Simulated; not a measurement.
Competing defect configurations in cubic perovskite BaTiO3, charge −1

Calculated with an electronic-structure code (density functional theory, PAW, plane waves); no spin–orbit coupling unless a column names it. Supercell Ba8Ti8O24N, charge −1, a = 7.940 Å, b = 7.940 Å, c = 7.940 Å, α = 90.00°, β = 90.00°, γ = 90.00°, the single k point (¼, ¼, ¼) without its symmetry partners. All starts hold the same atoms, so total energies compare directly. Each was relaxed with PBEsol in a fixed cell; other functionals are single points on PBEsol atoms.

Starts (places in fractions of the cell):
- start 1: an added N started as a split pair with an O atom at (0.250, 0.250, 0.500)
- start 2: N started at a second open point at (0.500, 0.750, 0.500)
- start 3: N started on an O site and O started in the widest void, 1.99 Å apart on the ideal sites at (0.250, 0.250, 0.500; 0.000, 0.250, 0.500)
- start 4: N started in the widest void at (0.250, 0.500, 0.500)
- start 5: an added N started as a split pair with a Ti atom at (0.250, 0.250, 0.250)
- start 6: N started midway between two neighbours at (0.375, 0.375, 0.500)

Task: Which start is likely to end lowest, and by about how much?

Result: All starts ended in one structure, by their energies and neighbours.

| start | PBEsol energy above the lowest (eV) | HSE06 energy above the lowest (eV) | moment (μB; PBEsol, HSE06) | nearest atoms at the end (Å) |
| --- | --- | --- | --- | --- |
| start 1 | 0.00 | 0.00 | 0 (no spin) | O 1.38, Ti 1.95, Ti 2.14, O 2.53 |
| start 2 | 0.04 | 0.03 | 0 (no spin) | O 1.38, Ti 1.95, Ti 2.15, O 2.52 |
| start 3 | 0.00 | 0.00 | 0 (no spin) | O 1.38, Ti 1.96, Ti 2.13, O 2.53 |
| start 4 | 0.04 | 0.03 | 0 (no spin) | O 1.38, Ti 1.95, Ti 2.14, O 2.52 |
| start 5 | 0.01 | 0.01 | 0 (no spin) | O 1.38, Ti 1.94, Ti 2.13, O 2.52 |
| start 6 | 0.00 | 0.00 | 0 (no spin) | O 1.38, Ti 1.96, Ti 2.14, O 2.53 |

In start 2, start 4, start 5 an atom moved over 1.2 Å, so the end is another structure than the start's name says. All ends ran without spin; a pair of light atoms that share a site can have a triplet below.

Nearest atoms count from the first placed atom, else from the first vacant site. Each end is a point of small forces, not tested as a minimum, and a lower structure may exist that no start reached. The ideal cubic host may itself distort, and open points of one kind can be equal by symmetry.

Wall times with 41 atoms in the input: PBEsol relaxation (6 runs), 10 s to 1.7 min each on 7 to 8 threads, plus one NVIDIA GB300 GPU for 3 of the runs; HSE06 single point (6 runs), 14 s to 1.7 min each on 7 to 8 threads, plus one NVIDIA GB300 GPU for 3 of the runs. They ran on 7 to 8 threads of Arm Neoverse V2, plus one NVIDIA GB300 GPU for 6 of the runs. Launch command of the longest: `dft run in.yaml --threads 7 --pin off --max-ram 13300MiB --runs-dir r --events-out ev --progress --plain`. Each time covers all that its run computed. The machines were shared with other jobs. The program was a development build.
